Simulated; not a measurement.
Consider a crystal of Zr₂PbO in space group P-3m1 (No. 164), with Zr on 2d; Pb on 1b; O on 1a.

Level of theory: DFT PBE, scalar-relativistic, plane waves, PAW. Cutoff 420 eV, Γ-centred mesh, Gaussian smearing, no spin polarisation.

Formation energies are uncorrected and refer to the elements' standard structures at the same level (O₂ as a molecule).

Question: Which cell and coordinates does it relax to?

Answer:

Space group P-3m1 (No. 164). a = 3.327 Å, b = 3.327 Å, c = 7.689 Å, α = 90.00°, β = 90.00°, γ = 120.00°
```
atom  site  symmetry       x       y       z
  Zr    2d       3m.  0.3333  0.6667  0.1688
  Pb    1b      -3m.  0.0000  0.0000  0.5000
   O    1a      -3m.  0.0000  0.0000  0.0000
```

Around Zr lie 3 O at 2.32 Å, 3 Pb at 3.19 Å and 9 Zr at 3.23–3.33 Å; Pb has 6 Zr at 3.19 Å, 6 Pb at 3.33 Å and 2 O at 3.84 Å; O has 6 Zr at 2.32 Å, 6 O at 3.33 Å and 2 Pb at 3.84 Å. Another local minimum with the same sites may exist.

Question: And its energy and gap?

Answer: The energy over the elements is −1.15 eV/atom. The gap on the 18×18×8 mesh of the 4-atom cell is 0 eV (a metal).

The last run used Gaussian smearing of 0.10 eV. Spin–orbit coupling, which can matter for Pb, is left out. Symmetry constrained the relaxation, so the result can be a saddle point. Another cell of Zr2PbO relaxed alike, in P4/nmm, lies 106 meV/atom lower, so this cell isn't the stable form at this level.

Wall time of the runs, where recorded: PBE single point (2 runs, 4 atoms), 7.1 to 25 s each; PBE cell relaxation (3 runs, 4 to 8 atoms), 3.4 to 17 min each. They ran on one thread of AMD EPYC (Zen 3). The times give a sense of scale, and aren't a controlled comparison. The hosts were shared, so the times are rough. The program was a development build.
